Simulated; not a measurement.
## Be₂S₃ polymorphs, one row open

Theory: DFT PBE, scalar-relativistic, plane waves, PAW. All cells share a 420 eV cutoff and Γ-centred k meshes spaced about 0.3 Å⁻¹ or finer (0.25 for metals, 2π included). No spin polarisation.

Temperature and zero-point effects are left out. Rows are sorted by volume; energies count from the lowest form computed. Coordination counts S atoms around Be (those within 1.25 times the shortest such distance or 1.15 times the sum of covalent radii; a slash parts the counts of unlike sites).

```tsv
row	form	source	atoms	coordination	V (Å³/atom)	gap on mesh (eV)	ΔE (meV/atom)
1	Imm2	invented	5	Be 4	15.7	0	148
2	C2	invented	5	Be 4	16.0	1.31	0
3	P-4m2	invented	5	Be 4	16.7	0.24	34
4	Cmc2_1	invented	10	Be 4/5	16.8	1.17	84
5	C2/m	invented	10	Be 4	18.7	0.53	?
6	Cc	invented	10	Be 3/4	21.2	2.11	43
```

The cell of row 5:

```
Be S
1.0
     3.06358   -1.71394    0.00000
     3.06358    1.71394    0.00000
    -2.14353    0.00000   17.80811
Be S
4 6
Direct
  0.67031 0.67031 0.15057
  0.32969 0.32969 0.84943
  0.18207 0.18207 0.54475
  0.81793 0.81793 0.45525
  0.35205 0.35205 0.17791
  0.13682 0.13682 0.42149
  0.79235 0.79235 0.03966
  0.64795 0.64795 0.82209
  0.86318 0.86318 0.57851
  0.20765 0.20765 0.96034
```

**Question.** How far above the lowest form does the open row lie?

**Answer.** 15 meV/atom, which puts it above row 2 and below row 3. Counting S atoms around Be, row 5 and the lowest form (row 2) both have Be 4. Row 5 holds S–S chains (shortest 2.25 Å); the lowest form (row 2) holds S–S pairs (shortest 2.11 Å).

An observed structure of this formula, if there is one, may be missing.

No dispersion correction is applied, so the spacing and binding between layers, chains or molecules are poorly described (C2/m, Cmc2_1), and this can change margins and order among such cells. Kohn–Sham gaps at this level usually fall short of measured ones. Cells relaxed within their symmetry can be saddle points. Some candidate types were left out of the draw beforehand, so a known form may be missing.

The lowest form fits a simple electron count: with Be as a dication, Be₂S₃ balances as one sulfide and one disulfide per formula unit, in line with its S–S pairs at 2.11 Å. The C2/m cell reaches the same balance differently. Its coordinates show BeS-like double sheets alternating with slabs in which a sulfur chain, formally neutral, lies between two Be–S sheets. The chain is a planar zigzag, an arrangement that sets neighbouring lone pairs against each other, which probably helps stretch its bonds to 2.25 Å. Low-lying S–S antibonding states may also contribute to the small gap of 0.53 eV.

Neither density nor gap size orders the energies: the metallic Imm2 cell is both densest and highest, but Cc has the widest gap and still lies above C2 and P-4m2. The segregation within C2/m suggests a tendency to separate into BeS and sulfur, and a ranking of polymorphs at fixed composition can't show whether any of them would resist it.

Time and hardware: 13 of the runs behind this (2 unconverged or failed) lasted 7.8 s to 6.7 min of wall time each (median 47 s), on 1 to 3 threads of Intel Xeon Platinum 8488C (Sapphire Rapids). Among them: PBE cell relaxation (10 runs, 5 to 10 atoms), 7.8 s to 6.7 min each on one thread; PBE phonon run, 2.1 min on 3 threads. Launch command of the longest: `dft run input.yaml --threads 1 --pin off --max-ram 2560MiB --backend cpu --events-out ev --progress --plain --runs-dir out`. The times give a sense of scale, and aren't a controlled comparison. The hosts were shared with other jobs. The program was a development build.
